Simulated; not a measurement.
Input

```yaml
crystal:
  lattice:
    - [2.4173881801, 0.0, 0.0]
    - [-1.2086940901, 2.0935195748, 0.0]
    - [0.0, 0.0, 3.9727704062]
  atoms:
    - { symbol: Ni, position: [0.3333333333, 0.6666666667, 0.25], spin: 0.584 }
    - { symbol: Ni, position: [0.6666666667, 0.3333333333, 0.75], spin: 0.584 }
hamiltonian:
  xc: lda
  pseudopotentials:
    kind: paw
    paw:
      Ni: "pseudopotentials/Ni.paw"
basis:
  ecutwfc: 420
  fft_grid_basis: typed
kpoints:
  mp_grid: { grid: [24, 24, 13], shift: [0, 0, 0] }
magnetization:
  spin_polarized: true
scf:
  occupations: { method: fermi_dirac, width: 0.05 }
```

and its output:

```
Warning: the record states the generating functional pbe (its physics header spells it `PBE`), which answers neither for hamiltonian.xc's functional nor for the lda family's — results may be inconsistent (PPs are generated against a specific XC)
Engine: dft, x86_64-unknown-linux-gnu
Pseudopotentials: kind: paw
Pseudopotential: Ni, paw, valence charge 18, recommended cutoff 420 eV (normal) 
Functional definition: SPW92
  exchange = slater_x
  correlation = pw_c
Crystal: 2 atoms, lattice volume = 20.106 Å³
Basis set: ecut = 420 eV, 379 PW (Γ)
Bands: 23, of which v1, the nominal top of the filled ones, is band 18 counted from 1 (17 counted from 0)
Symmetry: 24 space group operations
Space group: P63/mmc (ITA 194), of the structure as read, at distance tolerance 2.7e-5 Å
Magnetic group: BNS 194.263 (UNI 1493), of the structure as read, at distance tolerance 2.7e-5 Å
k-points: 427 of 7488
Non-local potential: Ni, projectors of the file, l = 0: 3, l = 1: 2, l = 2: 3, l = 3: 1
PAW form: soft (Blöchl's): semilocal exchange-correlation on the pseudo side does not see the compensation charge
PAW frozen core: Ni, regenerated for the run's functional, and the local potential with it (the file was generated under x = pbe(κ = 0.804, μ = 0.2195149727645171), c = pbe(β = 0.06672455060314922))
PAW one-centre angular grid: Ni, 590 points (default); XC on 64 Gauss nodes
Initial density: superposition of atomic densities (chi_scale 0.1, normalization cell)
Starting moments: Σ|m| = 1.168 μB on 2 of 2 sites
Initial wavefunctions: pseudopotential atomic-orbital guess
Functional: x = slater, c = lda
SCF iter   1: F=—  HF=-11545.220212 eV  |F-HF|=—  |Δ(HF+E_count)|=         —  Δρ=1.25e-1 (↑1.83e-2 ↓1.25e-1)  dr2=2.16e0  dr2_m=6.18e-1  M=1.652 μB ∫|m|=1.716 μB  β_m=0.30  ethr=3.10e-3  ⟨swp⟩=5.1  Hψ=72691  notcnv=0
Mixer restart at iter 1: flushing history
SCF iter   2: F=—  HF=-11544.646181 eV  |F-HF|=—  |Δ(HF+E_count)|=   5.74e-1  Δρ=3.31e-2 (↑3.31e-2 ↓2.80e-2)  dr2=2.20e-2  dr2_m=1.58e-1  M=1.488 μB ∫|m|=1.568 μB  β_m=0.33  ethr=3.10e-3  ⟨swp⟩=2.6  Hψ=37493  notcnv=0  defer=133
SCF iter   3: F=—  HF=-11545.477287 eV  |F-HF|=—  |Δ(HF+E_count)|=   8.31e-1  Δρ=2.26e-2 (↑2.26e-2 ↓6.00e-3)  dr2=2.85e-2  dr2_m=3.17e-2  M=1.404 μB ∫|m|=1.497 μB  β_m=0.52  ethr=6.12e-5  ⟨swp⟩=2.2  Hψ=38862  notcnv=0  defer=133
SCF iter   4: F=—  HF=-11546.315839 eV  |F-HF|=—  |Δ(HF+E_count)|=   8.39e-1  Δρ=1.98e-2 (↑1.98e-2 ↓1.85e-2)  dr2=1.52e-1  dr2_m=5.53e-4  M=1.304 μB ∫|m|=1.409 μB  β_m=0.76  ethr=6.12e-5  ⟨swp⟩=2.1  Hψ=32076  notcnv=0  defer=133
SCF iter   5: F=—  HF=-11546.707431 eV  |F-HF|=—  |Δ(HF+E_count)|=   3.92e-1  Δρ=1.90e-3 (↑1.90e-3 ↓9.38e-4)  dr2=8.35e-4  dr2_m=1.21e-4  M=1.235 μB ∫|m|=1.347 μB  β_m=0.68  ethr=6.12e-5  ⟨swp⟩=3.0  Hψ=42657  notcnv=0  defer=133
SCF iter   6: F=—  HF=-11546.715396 eV  |F-HF|=—  |Δ(HF+E_count)|=   7.97e-3  Δρ=4.03e-3 (↑8.61e-4 ↓4.03e-3)  dr2=2.32e-3  dr2_m=6.51e-4  M=1.219 μB ∫|m|=1.332 μB  β_m=0.68  ethr=2.32e-6  ⟨swp⟩=2.2  Hψ=32808  notcnv=0  defer=134
SCF iter   7: F=—  HF=-11546.719049 eV  |F-HF|=—  |Δ(HF+E_count)|=   3.65e-3  Δρ=1.17e-3 (↑2.50e-4 ↓1.17e-3)  dr2=1.95e-4  dr2_m=5.49e-5  M=1.211 μB ∫|m|=1.324 μB  β_m=0.84  ethr=2.32e-6  ⟨swp⟩=2.1  Hψ=32650  notcnv=0  defer=172
SCF iter   8: F=—  HF=-11546.719332 eV  |F-HF|=—  |Δ(HF+E_count)|=   2.83e-4  Δρ=3.12e-4 (↑7.38e-5 ↓3.12e-4)  dr2=1.55e-5  dr2_m=3.38e-6  M=1.208 μB ∫|m|=1.321 μB  β_m=0.92  ethr=5.42e-7  ⟨swp⟩=2.0  Hψ=27638  notcnv=0  defer=217
SCF iter   9: F=—  HF=-11546.719342 eV  |F-HF|=—  |Δ(HF+E_count)|=   9.64e-6  Δρ=3.10e-5 (↑8.20e-6 ↓3.10e-5)  dr2=1.67e-7  dr2_m=3.08e-8  M=1.208 μB ∫|m|=1.320 μB  β_m=0.86  ethr=4.31e-8  ⟨swp⟩=2.0  Hψ=27654  notcnv=0  defer=219
SCF iter  10: F=—  HF=-11546.719342 eV  |F-HF|=—  |Δ(HF+E_count)|=   7.31e-8  Δρ=1.25e-6 (↑6.26e-7 ↓1.25e-6)  dr2=3.00e-10  dr2_m=8.60e-11  M=1.208 μB ∫|m|=1.320 μB  β_m=0.88  ethr=4.63e-10  ⟨swp⟩=2.0  Hψ=34304  notcnv=0  defer=219
SCF iter  11: F=-11546.719342 eV  HF=-11546.719342 eV  |F-HF|=4.55e-11  |Δ(HF+E_count)|=  1.71e-10  Δρ=5.06e-7 (↑2.53e-7 ↓5.06e-7)  dr2=6.35e-11  dr2_m=4.26e-12  M=1.208 μB ∫|m|=1.320 μB  ethr=1.00e-12  ⟨swp⟩=1.6  Hψ=58172  notcnv=0
SCF 1 converged in 11 iterations: F = -11546.719342 eV  dr2 = 6.35e-11
SCF converged after 11 iterations
Magnetization: 1.2078 μB (18.6039 up, 17.3961 down)
Absolute magnetization: 1.3218 μB (∫|ρ↑−ρ↓|, with the PAW one-centre terms)
Spin contamination: 0.0075 ħ² per cell (⟨S²⟩ above its minimum at these occupations)
Per-site moments (μB) at R_I (Å): [(0.6291766084513647, 0.9971726242972442), (0.6291766084513644, 0.9971726242972442)]
Free energy (F): -11546.719342 eV
Harris-Foulkes:  -11546.719342 eV  (|F-HF|=4.55e-11)
Internal energy: -11546.686416 eV  (E = F + TS)
E sigma→0 (E₀):  -11546.702879 eV
Entropy (-TS):   -0.032926 eV (-16.463 meV/atom)
Fermi energy:    19.611243 eV
--- Per-component energies (eV) ---
  E_band       = -515.025363
  E_kinetic    = 568.987788
  E_local      = -6616.425607  (includes V_loc(G=0)·N_el)
  E_nonlocal   = 1275.914678
  E_hartree    = 2762.718303
  E_xc         = -170.815889
  E_vxc        = -221.156686  (∫ρ·V_xc dr)
  E_paw        = -3124.517846  (= ΣΔE_a)
  E_vpaw       = -1047.782444  (= ΣTr[D̂ρ^β])
  E_aug_tail   = 0.001144  (compensation charges beyond the density's cutoff)
  E_ewald      = -6243.417228
  E_core_change = 0.868241  (= ΣΔE_core)
  E_smearing   = -0.032926  (= −TS)
  E_closure    = -0.000000  (closes the sum)
  Σ components = -11546.719342   (vs F -11546.719342, Δ=0.00e0)
```

Launched by

```sh
dft run input.yaml --threads 2 --pin off --max-ram 5120MiB --backend cpu --events-out ev --progress --plain --runs-dir out
```

On 2 threads of Intel(R) Xeon(R) 6975P-C (Granite Rapids) (shared host) this took about 10 s of wall time and 18 s of CPU time.
